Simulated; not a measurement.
## zincblende-structured YAs

Computed with an electronic-structure code (plane waves, PAW, 420 eV cutoff): PBEsol, scalar-relativistic, no spin polarisation, 8×8×8 k-mesh, Gaussian smearing of 0.05 eV; PAW files: the program's generated set soft_2.

```
Y As
1.0
     0.00000    3.19571    3.19571
     3.19571    0.00000    3.19571
     3.19571    3.19571    0.00000
Y As
1 1
Direct
  0.00000 0.00000 0.00000
  0.25000 0.25000 0.25000
```

The start was a prototype's sites filled with these elements. The Crystallography Open Database lists the compound in space group Fm-3m (rock salt), so this is a trial structure.

Cell and atoms are those of this level's equilibrium.

| Item | Value |
| --- | --- |
| Space group | F-43m (No. 216) |
| Volume | 32.64 Å³/atom |
| Band gap | 1.48 eV |
| Smallest direct gap | 1.48 eV |
| Bulk modulus (Birch–Murnaghan) | 53 GPa |
| Pressure derivative B0′ | 3.8 |
| Elastically stable | yes |

Estimate the shear modulus (Hill) at this level of theory (PBEsol).

5.2 GPa.

What does PBEsol give for the formation energy from the elements (0 K, uncorrected)?

-0.96 eV/atom.

Within 0.6 eV of the edges the projected states are 72 % As 4p at the top of the valence band and 91 % Y 4d at the bottom of the conduction band. The valence edge mixes anion p with metal states, so the bond is partly covalent and the gap isn't a plain transfer from As to Y.

Formal charges Y³⁺, As³⁻ balance and leave closed shells on every ion, so a band insulator is expected, and the gap is 1.48 eV.

Semilocal functionals underestimate band gaps, commonly by a third or more.

Wall time of the runs with 2 atoms in the input, where recorded: PBEsol single point (5 runs), 1.4 to 8 s each; PBEsol elastic-constant run, 36 s. They ran on 4 threads (processor not recorded). The times give a sense of scale, and aren't a controlled comparison. The program was a development build.
